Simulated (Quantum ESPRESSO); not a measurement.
Input of a Quantum ESPRESSO 7.5 run:

The input pw.in:

```
&CONTROL
  calculation = 'scf'
  prefix = 'pwscf'
  outdir = './tmp'
  pseudo_dir = './pseudo'
  tprnfor = .true.
  tstress = .true.
  disk_io = 'low'
/
&SYSTEM
  ibrav = 0
  celldm(1) = 8
  nat = 4
  ntyp = 2
  ecutwfc = 82
  nbnd = 48
  input_dft = 'pbesol'
  occupations = 'smearing'
  smearing = 'gaussian'
  degauss = 0.00367493
  nspin = 2
  starting_magnetization(1) = 0.1111
  starting_magnetization(2) = 0
/
&ELECTRONS
  conv_thr = 1.6d-07
  electron_maxstep = 100
  mixing_beta = 0.7
  mixing_ndim = 20
/
ATOMIC_SPECIES
Pd   106.4200 Pd.upf
Te   127.6000 Te.upf
CELL_PARAMETERS alat
  1.0670466497158   0.0000000000000   0.0000000000000
  0.0000000000000   1.0670466497158   0.0000000000000
  0.0000000000000   0.0000000000000   1.5623600808304
ATOMIC_POSITIONS crystal
Pd     0.0000000000    0.0000000000    0.0000000000
Pd     0.5000000000    0.5000000000    0.0000000000
Te     0.5000000000    0.0000000000    0.2670000000
Te     0.0000000000    0.5000000000    0.7330000000
K_POINTS automatic
4 4 3 0 0 0
HUBBARD {ortho-atomic}
U Pd-4d 2.0
```

File pp_density.in:

```
&INPUTPP
  prefix = 'pwscf'
  outdir = './tmp'
  filplot = 'density.dat'
  plot_num = 0
/
&PLOT
  nfile = 1
  filepp(1) = 'density.dat'
  iflag = 3
  output_format = 6
  fileout = 'density.cube'
/
```

File pp_potential.in:

```
&INPUTPP
  prefix = 'pwscf'
  outdir = './tmp'
  filplot = 'potential.dat'
  plot_num = 11
/
&PLOT
  nfile = 1
  filepp(1) = 'potential.dat'
  iflag = 3
  output_format = 6
  fileout = 'potential.cube'
/
```

Contents of pp_spin.in:

```
&INPUTPP
  prefix = 'pwscf'
  outdir = './tmp'
  filplot = 'spin.dat'
  plot_num = 6
/
&PLOT
  nfile = 1
  filepp(1) = 'spin.dat'
  iflag = 3
  output_format = 6
  fileout = 'spin.cube'
/
```

pp_elf.in

```
&INPUTPP
  prefix = 'pwscf'
  outdir = './tmp'
  filplot = 'elf.dat'
  plot_num = 8
/
&PLOT
  nfile = 1
  filepp(1) = 'elf.dat'
  iflag = 3
  output_format = 6
  fileout = 'elf.cube'
/
```

Potentials or basis: unnamed-code NC SR PBE.

Launch:

```bash
$ OMP_NUM_THREADS=1 mpirun -n 2 pw.x -nk 2 -in pw.in > pw.out
$ OMP_NUM_THREADS=1 mpirun -n 1 pp.x -in pp_density.in > pp_density.out
$ OMP_NUM_THREADS=1 mpirun -n 1 pp.x -in pp_potential.in > pp_potential.out
$ OMP_NUM_THREADS=1 mpirun -n 1 pp.x -in pp_spin.in > pp_spin.out
$ OMP_NUM_THREADS=1 mpirun -n 1 pp.x -in pp_elf.in > pp_elf.out
```

**Question.** Predict the net moment.

**Answer.** 0.12 μB per cell.

**Question.** Predict the largest force.

**Answer.** 1.847 eV/Å.

**Question.** Predict the band gap on the k mesh.

**Answer.** None (metal or under the smearing width).

Forces on the atoms (eV/Å):
```
Pd   0.000  0.000  0.000
Pd   0.000  0.000  0.000
Te   0.000  0.000 -1.847
Te   0.000  0.000  1.847
```

Caveat: the k mesh is coarse; the potentials were made for another functional, which shifts forces and pressure; the U is typed as a test and isn't derived for this compound. The state reached can hang on the start; a lower one may exist.

The PBEsol+U single point behind this (4 atoms in its input) took 3.1 min of wall time on 2 MPI ranks of Arm Neoverse V2. The host was shared with other jobs, which can slow a run.
